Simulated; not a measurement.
This is a single-point calculation with a plane-wave code on InAs built on the h-MgO prototype; the level of theory is r2SCAN. The geometry is the r2SCAN minimum.

Input (YAML):
```yaml
crystal:
  lattice:
    - [4.6076317911, 0.0, 0.0]
    - [-2.3038158955, 3.9903261824, 0.0]
    - [0.0, 0.0, 5.9962440861]
  atoms:
    - { symbol: In, position: [0.3333333333, 0.6666666667, 0.25] }
    - { symbol: In, position: [0.6666666667, 0.3333333333, 0.75] }
    - { symbol: As, position: [0.6666666667, 0.3333333333, 0.25] }
    - { symbol: As, position: [0.3333333333, 0.6666666667, 0.75] }
kpoints:
  mp_grid: { grid: [6, 6, 4] }
  band_path:
    path:
      - [0.0, 0.0, 0.0]
      - [0.5, 0.0, 0.0]
      - [0.3333333333, 0.3333333333, 0.0]
      - [0.0, 0.0, 0.5]
      - [0.5, 0.0, 0.5]
      - [0.3333333333, 0.3333333333, 0.5]
      - [0.0, 0.0, 0.35]
    npoints: 1
hamiltonian:
  xc: r2scan
scf:
  occupations: { method: fermi_dirac, width: 0.02 }
  n_extra_bands: 5
output:
  forces: true
  stress: true
  eigenvalues: true
```

Output, abridged:
```
Pseudopotential: In, paw, valence charge 13, recommended cutoff 500 eV (meta_gga)
Pseudopotential: As, paw, valence charge 15, recommended cutoff 500 eV (meta_gga)
Functional definition: r2SCAN
Crystal: 4 atoms, lattice volume = 110.247 Å³
Basis set: ecut = 500 eV, 2787 PW (Γ)
Bands: 33, of which v1, the nominal top of the filled ones, is band 28 counted from 1 (27 counted from 0)
Symmetry: 24 space group operations
Space group: P63/mmc (ITA 194)
k-points: 21 of 144
SCF iter   1: HF=-20953.264317 eV  Δρ=7.21e-3  dr2=4.81e-2
preconditioner: auto → LDOS  [σ=0.020 eV  ℏωp=21.2 eV  β→1.0]
SCF iter   2: HF=-20953.287217 eV  Δρ=3.52e-3  dr2=9.34e-3
SCF iter   3: HF=-20953.279402 eV  Δρ=8.52e-4  dr2=1.07e-3
SCF iter   4: HF=-20953.279150 eV  Δρ=3.16e-4  dr2=8.77e-5
SCF iter   5: HF=-20953.279189 eV  Δρ=1.20e-4  dr2=1.70e-5
SCF iter   6: HF=-20953.279192 eV  Δρ=1.94e-5  dr2=2.04e-7
SCF iter   7: HF=-20953.279193 eV  Δρ=2.62e-6  dr2=4.37e-9
SCF 1 converged in 7 iterations: F = -20953.279193 eV  dr2 = 4.37e-9
NSCF: frozen V_eff on 7 k-points
SCF converged after 7 iterations
Free energy (F): -20953.279193 eV
Internal energy: -20953.276396 eV  (E = F + TS)
E sigma→0 (E₀):  -20953.277794 eV
Entropy (-TS):   -0.002797 eV (-0.699 meV/atom)
Fermi energy:    7.806576 eV
--- Stress (GPa, compression-positive) ---
        0.007707       0.000000       0.000000
        0.000000       0.007707       0.000000
        0.000000       0.000000      -0.031046
  P = ⅓ Tr σ = -0.0052 GPa (-0.052 kbar)
--- Band table (eV; the first three rows and the last of 21) ---
  k-point 0: bands = […, 3.2789, 5.6674, 5.7885, 5.7885, 7.3731, 7.3731, 7.7088, 8.0826, 11.1154, 11.1154, …]
  k-point 1: bands = […, 3.8220, 5.9939, 5.9939, 6.1209, 6.4026, 7.1179, 7.1179, 9.8342, 11.1670, 11.1670, …]
  k-point 2: bands = […, 4.8199, 4.8199, 6.5279, 6.5279, 6.5279, 6.5279, 8.5293, 8.5293, 11.6376, 11.6376, …]
  k-point 20: bands = […, 1.5245, 1.5245, 4.3731, 4.3731, 8.0266, 8.0266, 10.8625, 10.8625, 12.2682, 12.2682, …]
```

The rows of the band table are 0: (0, 0, 0) = Γ, 1: (0, 0, 1/4), 2: (0, 0, -1/2) = A, 20: (1/3, 1/3, -1/2) = H.

Levels at the listed points, from bands.tsv (eV from the Fermi energy, bands near the gap, counted from 0):
```tsv
# k_distance	band_23	band_24	band_25	band_26	band_27	band_28	band_29	band_30	band_31
# fermi_ev = 7.806576
# [0, 0, 0] at k_distance = 0.000000
# [0.5, 0, 0] at k_distance = 0.787302
# [0.3333333333, 0.3333333333, 0] at k_distance = 1.241851
# [0, 0, 0.5] at k_distance = 2.291117
# [0.5, 0, 0.5] at k_distance = 3.078419
# [0.3333333333, 0.3333333333, 0.5] at k_distance = 3.532969
# [0, 0, 0.35] at k_distance = 4.455554
# levels_relative_to = fermi_ev
0.000	-2.139	-2.018	-2.018	-0.433	-0.433	-0.098	0.276	3.309	3.309
0.787	-4.875	-3.190	-3.141	-1.722	-1.288	0.071	2.556	5.161	6.334
1.242	-5.287	-4.318	-2.437	-2.437	-2.180	3.266	3.266	4.230	5.579
2.291	-2.987	-1.279	-1.279	-1.279	-1.279	0.723	0.723	3.831	3.831
3.078	-6.201	-2.368	-2.368	-0.502	-0.502	1.972	1.972	3.214	3.214
3.533	-6.282	-3.433	-3.433	0.220	0.220	3.056	3.056	4.462	4.462
4.456	-2.256	-1.628	-1.628	-0.906	-0.906	-0.689	2.061	3.482	3.482
```
In order the rows are Γ, M, K, A, L, H, Γ–A (0.70).

r2SCAN gives no gap: the lowest nominally empty band dips 0.91 eV below the top of the last filled one (its bottom at Γ–A (0.50 of the way from Γ), the top at H), so the cell is a metal or semimetal at this level. The mean stress is close to zero (-0.01 GPa).

Note: simulated data, non-magnetic, for a generated structure that need not be the stable one.

No spin-orbit coupling is included; it can move band edges with weight on the heavy atoms by tenths of an eV.

Where bands overlap, v1 and c1 are numbered by the electron count and aren't everywhere filled or empty.

Run times: 4 timed runs behind this (inputs of 4 atoms) took 15 s to 1.7 min of wall time each, on 2 threads (processor not recorded). For example: r2SCAN single point, 19 s; r2SCAN relaxation, 1.7 min. This isn't a like-for-like benchmark. The program was a development build.
